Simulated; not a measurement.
Computed with an electronic-structure code, DFT PBE, scalar-relativistic, plane waves, PAW. All cells share a 420 eV cutoff and Γ-centred k meshes spaced about 0.3 Å⁻¹ or finer (0.25 for metals, 2π included). No spin polarisation in the final relaxations.

These are static total energies at zero pressure. All come from trial cells, and lower structures may exist.

Question: These unrelaxed guesses for MgSi4N2 are each relaxed within their symmetry. Order them by the energy at which they end, lowest first.
A.

```xyz
7
Lattice="-2.9938 2.9938 2.6132 2.9938 -2.9938 2.6132 2.9938 2.9938 -2.6132" Properties=species:S:1:pos:R:3 pbc="T T T"
Mg    0.0000    0.0000    0.0000
Si    2.9938    1.6395    0.0000
Si    1.6395    2.9938    0.0000
Si    1.3543    0.0000    2.6132
Si    0.0000    1.3543    2.6132
N     0.0000    2.9938    1.3066
N     2.9938    0.0000    1.3066
```

B.

```xyz
7
Lattice="-2.6599 2.7622 3.6175 2.6599 -2.7622 3.6175 2.6599 2.7622 -3.6175" Properties=species:S:1:pos:R:3 pbc="T T T"
Mg    0.0000    0.0000    0.0000
Si    2.6599    1.7006    1.2747
Si    0.0000    1.0616    2.3428
Si    0.0000    1.0616    4.8922
Si    2.6599    1.7006   -1.2747
N     0.0000    1.8945    3.6175
N     2.6599    0.8677    0.0000
```

Answer: B (ends in Immm, 0 meV/atom), A (ends in I4/mmm, 224 meV/atom).

With atoms moved at random, Immm came back. Without a clear test, and held by symmetry: I4/mmm. Some types were kept out of the candidates beforehand, so the set may lack a known form.

Cost: 4 of the runs behind this (PBE cell relaxation; inputs of 7 atoms) needed 16 s to 2.4 min of wall time each, on one thread of Arm Neoverse V1. Launch command: `dft run input.yaml --threads 1 --pin off --max-ram 2560MiB --backend cpu --events-out ev --progress --plain --runs-dir out`. The hosts were shared, and the program was a development build.
